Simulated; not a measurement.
## Mg3CdS2: a bulk modulus from differences

It was reached by relaxing an invented guess, and it needn't be the stable form of this composition.

The calculation used DFT PBE, scalar-relativistic, plane waves, PAW. Settings of the last relaxation (6-atom cell): 420 eV, 12×12×4 k points, Gaussian smearing of 0.10 eV, no spin polarisation.

```yaml
crystal:
  lattice:
    - [3.62594, 0.00000, 0.00000]
    - [-1.81297, 3.14016, 0.00000]
    - [0.00000, 0.00000, 10.76603]
  atoms:
    - { symbol: Mg, position: [0.00000, 0.00000, 0.50000] }
    - { symbol: Mg, position: [0.33333, 0.66667, 0.21570] }
    - { symbol: Mg, position: [0.66667, 0.33333, 0.78430] }
    - { symbol: Cd, position: [0.00000, 0.00000, 0.00000] }
    - { symbol: S, position: [0.33333, 0.66667, 0.64203] }
    - { symbol: S, position: [0.66667, 0.33333, 0.35797] }
```

The cell was set to several volumes, with shape and atoms relaxed at each where symmetry leaves them free. Pressure is positive in compression, and energies count from the lowest row. No row has a gap on its mesh.

```
row  V (Å³/atom)  P (GPa)  ΔE (meV/atom)
  1       17.979     8.63           58.9
  2       18.592     5.92           31.2
  3       19.205        ?              ?
  4       19.817     1.67            3.1
  5       20.430     0.00            0.0
  6       21.043    -1.42            2.8
  7       21.656    -2.62           10.6
  8       22.473    -3.95           27.4
```

Question: Find B = −V·ΔP/ΔV from rows 4 and 6 and from rows 1 and 2, and from the two its slope B′ and its value B0 at zero pressure.

Answer: Rows 4 and 6 give −(19.817 + 21.043)/2 × (-1.42 − (1.67))/(21.043 − 19.817) = 51.5 GPa at a mean pressure of 0.12 GPa. Rows 1 and 2 give −(17.979 + 18.592)/2 × (5.92 − (8.63))/(18.592 − 17.979) = 80.8 GPa at a mean pressure of 7.28 GPa. So B′ = (80.8 − 51.5)/(7.28 − (0.12)) = 4.09 and B0 = 51.5 − 4.09 × (0.12) = 51.0 GPa. A third-order Birch–Murnaghan fit to all the energies gives B0 = 51.1 GPa and B′ = 4.4.

Question: Estimate the pressure and energy of row 3.

Answer: From row 5, V0 = 20.430 × (1 + (0.00)/51.0) = 20.430 Å³/atom. Murnaghan's form P = (B0/B′)·[(V0/V)^B′ − 1] gives (51.0/4.09) × [(20.430/19.205)^4.09 − 1] = 3.59 GPa; the computed pressure is 3.62 GPa, so the estimate is off by -0.03 GPa. The work of compression from row 4, with the mean of the two pressures, gives ΔE = 3.1 + (3.59 + 1.67)/2 × (19.817 − 19.205)/160.2 × 1000 = 13.1 meV/atom (1 eV/Å³ = 160.2 GPa); the computed value is 13.1 meV/atom.

All volumes keep the k mesh of the relaxed cell. A later test with randomly moved atoms came back to the same energy, though modes that don't fit the test's cell weren't probed.

Wall time of the runs with 6 atoms in the input, where recorded: PBE cell relaxation (2 runs), 5.7 to 31 s each; PBE fixed-volume relaxation (7 runs), 26 to 37 s each. They ran on one thread of Intel Xeon 6975P-C (Granite Rapids). Launch command: `dft run input.yaml --threads 1 --pin off --max-ram 2560MiB --backend cpu --events-out ev --progress --plain --runs-dir out`. The times give a sense of scale, and aren't a controlled comparison. The hosts were shared, so the times are rough. The program was a development build.
